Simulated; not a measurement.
# CdGeP2: the cost of one run

Computed with an electronic-structure code (DFT PBEsol, scalar-relativistic, plane waves, PAW, unless a step's input says otherwise).

**1. The structure to begin with**

Symmetry: I-42d, No. 122, tetragonal system. Conventional cell: a = 5.738 Å, b = 5.738 Å, c = 10.765 Å, α = 90.00°, β = 90.00°, γ = 90.00°. Cd (site symmetry -4) has 4 P at 2.55 Å as nearest neighbours. Around Ge (site symmetry -4) lie 4 P at 2.33 Å. Around P (site symmetry 2) lie 2 Ge at 2.33 Å and 2 Cd at 2.55 Å.

As a file:

```cif
data_structure
_symmetry_space_group_name_H-M 'I-42d'
_symmetry_Int_Tables_number 122
_cell_length_a 5.7380
_cell_length_b 5.7380
_cell_length_c 10.7650
_cell_angle_alpha 90.000
_cell_angle_beta 90.000
_cell_angle_gamma 90.000
_cell_volume 354.43
loop_
_atom_site_label
_atom_site_type_symbol
_atom_site_symmetry_multiplicity
_atom_site_Wyckoff_symbol
_atom_site_fract_x
_atom_site_fract_y
_atom_site_fract_z
_atom_site_occupancy
Cd1 Cd 4 a 0.00000 0.00000 0.00000 1
Ge1 Ge 4 b 0.50000 0.50000 0.00000 1
P1 P 8 d 0.28390 0.25000 0.12500 1
```

The structure comes from the Crystallography Open Database.

**2. Probe: one point at the start**

input.yaml reads:

```yaml
crystal:
  lattice:
    - [-2.869, 2.869, 5.3825]
    - [2.869, -2.869, 5.3825]
    - [2.869, 2.869, -5.3825]
  atoms:
    - { symbol: Cd, position: [0.0, 0.0, 0.0] }
    - { symbol: Cd, position: [0.75, 0.25, 0.5] }
    - { symbol: Ge, position: [0.5, 0.5, 0.0] }
    - { symbol: Ge, position: [0.25, 0.75, 0.5] }
    - { symbol: P, position: [0.375, 0.4089, 0.5339] }
    - { symbol: P, position: [0.5911, 0.125, 0.9661] }
    - { symbol: P, position: [0.875, 0.8411, 0.4661] }
    - { symbol: P, position: [0.1589, 0.625, 0.0339] }
basis:
  ecutwfc: 420
kpoints:
  mp_grid: { grid: [4, 4, 4] }
hamiltonian:
  xc: pbesol
scf:
  occupations: { method: gaussian, width: 0.1 }
output:
  forces: true
  stress: true
  eigenvalues: true
```

The run is started by

```sh
> dft run input.yaml --threads 4 --pin off --max-ram 5120MiB --backend cpu --events-out ev --progress --plain --runs-dir out
```

Q: Estimate wall time and peak memory on 4 threads of an x86-64 CPU, shared host.

About 1.9 s, with a peak of 0.68 GiB.
